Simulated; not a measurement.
Input

```yaml
crystal:
  lattice:
    - [-1.3830859083, 1.3830859083, 1.3830859083]
    - [1.3830859083, -1.3830859083, 1.3830859083]
    - [1.3830859083, 1.3830859083, -1.3830859083]
  atoms:
    - { symbol: Co, position: [0.0, 0.0, 0.0] }
hamiltonian:
  xc: r2scan
  pseudopotentials:
    kind: paw
    paw:
      Co: "pseudopotentials/Co.paw"
basis:
  ecutwfc: 500
  fft_grid_basis: typed
kpoints:
  mp_grid: { grid: [18, 18, 18], shift: [0, 0, 0] }
magnetization:
  spin_polarized: false
scf:
  occupations: { method: fermi_dirac, width: 0.1 }
  lower_state_search: "off"
output:
  stress: true
  write_density: true
  write_potential: true
  elf: true
  volumetric_format: npy
```

Terminal output

```
Engine: dft, x86_64-unknown-linux-gnu
Pseudopotentials: kind: paw
Pseudopotential: Co, paw, valence charge 17, recommended cutoff 500 eV (meta_gga) 
Functional definition: r2SCAN
  parameter k0 = 0.174
  parameter k1 = 0.065
  parameter a1 = 4.9479
  exchange = r2scan_x(k0 = k0, k1 = k1, a1 = a1)
  correlation = r2scan_c
Crystal: 1 atoms, lattice volume = 10.583 Å³
Basis set: ecut = 500 eV, 249 PW (Γ), exchange–correlation on 72×72×72 points (64 copies of the dense FFT grid, shifted against one another)
Bands: 13, of which v1, the nominal top of the filled ones, is band 9 counted from 1 (8 counted from 0)
Symmetry: 48 space group operations
Space group: Im-3m (ITA 229), of the structure as read, at distance tolerance 2.2e-5 Å
k-points: 195 of 5832
Non-local potential: Co, projectors of the file, l = 0: 3, l = 1: 2, l = 2: 3, l = 3: 1
PAW form: soft (Blöchl's): semilocal exchange-correlation on the pseudo side does not see the compensation charge
PAW frozen core: Co, regenerated for the run's functional (the file was generated under x = pbe(κ = 0.804, μ = 0.2195149727645171), c = pbe(β = 0.06672455060314922))
PAW one-centre angular grid: Co, 590 points (default); XC on 160 Gauss nodes
Initial density: superposition of atomic densities (neutral atoms: chi_scale 0, normalization atom), corrected by the library's trained network
Initial wavefunctions: pseudopotential atomic-orbital guess
Functional: x = r2scan, c = r2scan; τ floored in thin density (d = 2e-4 eV/Å³)
SCF iter   1: F=-5130.825488 eV  HF=-5130.783557 eV  |F-HF|=4.19e-2  |Δ(HF+E_count)|=         —  Δρ=1.14e-2  dr2=5.08e-3  dr2_τ=2.56e-2  ethr=1.77e-3  ⟨swp⟩=5.0  Hψ=13651  notcnv=0
SCF iter   2: F=-5130.827122 eV  HF=-5130.826923 eV  |F-HF|=1.99e-4  |Δ(HF+E_count)|=   4.34e-2  Δρ=4.36e-3  dr2=6.39e-4  dr2_τ=9.87e-5  ethr=2.99e-5  ⟨swp⟩=2.0  Hψ=7410  notcnv=0
SCF iter   3: F=-5130.827199 eV  HF=-5130.827228 eV  |F-HF|=2.89e-5  |Δ(HF+E_count)|=   3.05e-4  Δρ=1.04e-3  dr2=3.22e-5  dr2_τ=8.71e-6  ethr=3.76e-6  ⟨swp⟩=2.0  Hψ=4246  notcnv=0
SCF iter   4: F=-5130.827174 eV  HF=-5130.827252 eV  |F-HF|=7.87e-5  |Δ(HF+E_count)|=   2.42e-5  Δρ=1.38e-3  dr2=1.14e-4  dr2_τ=4.74e-7  ethr=1.89e-7  ⟨swp⟩=2.0  Hψ=4292  notcnv=0
SCF iter   5: F=-5130.827060 eV  HF=-5130.827289 eV  |F-HF|=2.29e-4  |Δ(HF+E_count)|=   3.64e-5  Δρ=2.29e-3  dr2=2.95e-4  dr2_τ=1.02e-6  ethr=1.89e-7  ⟨swp⟩=2.0  Hψ=4358  notcnv=0  recentre
SCF iter   6: F=-5130.827236 eV  HF=-5130.827236 eV  |F-HF|=5.00e-7  |Δ(HF+E_count)|=   5.24e-5  Δρ=1.46e-4  dr2=1.03e-6  dr2_τ=3.31e-7  ethr=1.89e-7  ⟨swp⟩=2.0  Hψ=4266  notcnv=0
SCF iter   7: F=-5130.827236 eV  HF=-5130.827236 eV  |F-HF|=5.73e-8  |Δ(HF+E_count)|=   4.31e-8  Δρ=3.95e-5  dr2=8.96e-8  dr2_τ=2.35e-9  ethr=5.88e-10  ⟨swp⟩=6.7  Hψ=16615  notcnv=0
SCF 1 converged in 7 iterations: F = -5130.827236 eV  dr2 = 8.96e-8
SCF converged after 7 iterations
Free energy (F): -5130.827236 eV
Harris-Foulkes:  -5130.827236 eV  (|F-HF|=5.73e-8)
Internal energy: -5130.719302 eV  (E = F + TS)
E sigma→0 (E₀):  -5130.773269 eV
Entropy (-TS):   -0.107934 eV (-107.934 meV/atom)
Fermi energy:    18.884499 eV
--- Per-component energies (eV) ---
  E_band       = -257.265108
  E_kinetic    = 455.431946
  E_local      = -2801.597256  (includes V_loc(G=0)·N_el)
  E_nonlocal   = 457.112863
  E_hartree    = 1177.785289
  E_xc         = -157.620455
  E_vxc        = -229.877463  (∫ρ·V_xc dr)
  E_paw        = -1524.059950  (= ΣΔE_a)
  E_vpaw       = -508.568843  (= ΣTr[D̂ρ^β])
  E_aug_tail   = 0.000033  (compensation charges beyond the density's cutoff)
  E_vtau       = 14.683485  (kinetic-family band-sum trace: ∫τ·v_τ [+ j·A + Jᵃ·Aᵃ] dr)
  E_ewald      = -2737.476568
  E_core_change = -0.295206  (= ΣΔE_core)
  E_smearing   = -0.107934  (= −TS)
  E_closure    = -0.000000  (closes the sum)
  Σ components = -5130.827236   (vs F -5130.827236, Δ=0.00e0)
--- Stress (GPa, compression-positive) ---
       -9.537343       0.000000       0.000000
       -0.000000      -9.537343       0.000000
       -0.000000       0.000000      -9.537343
  P = ⅓ Tr σ = -9.5373 GPa (-95.373 kbar)
--- Band table (eV; the first three rows and the last of 195) ---
  k-point 0: bands = ["-79.5076", "-41.1157", "-41.1157", "-41.1157", "9.4673", "17.0371", "17.0371", "17.0371", "18.5731", "18.5731", "45.6838", "45.6838", "45.6838"]
  k-point 1: bands = ["-79.5056", "-41.1274", "-41.1195", "-41.1157", "9.6062", "16.9990", "17.0327", "17.1087", "18.5339", "18.5761", "44.7862", "45.4960", "45.5902"]
  k-point 2: bands = ["-79.4997", "-41.1610", "-41.1307", "-41.1157", "10.0157", "16.8904", "17.0089", "17.3184", "18.4400", "18.5859", "42.6827", "44.8151", "45.3541"]
  k-point 194: bands = ["-79.3909", "-41.3896", "-41.3896", "-41.3896", "14.3858", "14.3858", "19.5637", "19.5637", "19.5637", "29.5331", "29.5331", "29.5331", "35.6752"]
```

Command:

```sh
dft run input.yaml --threads 1 --pin off --max-ram 3584MiB --backend cpu --events-out ev --progress --plain --runs-dir out
```

On 1 thread of Intel(R) Xeon(R) Platinum 8259CL CPU @ 2.50GHz (Skylake/Cascade Lake) (shared host) this took about 6 s of wall time and 6 s of CPU time.
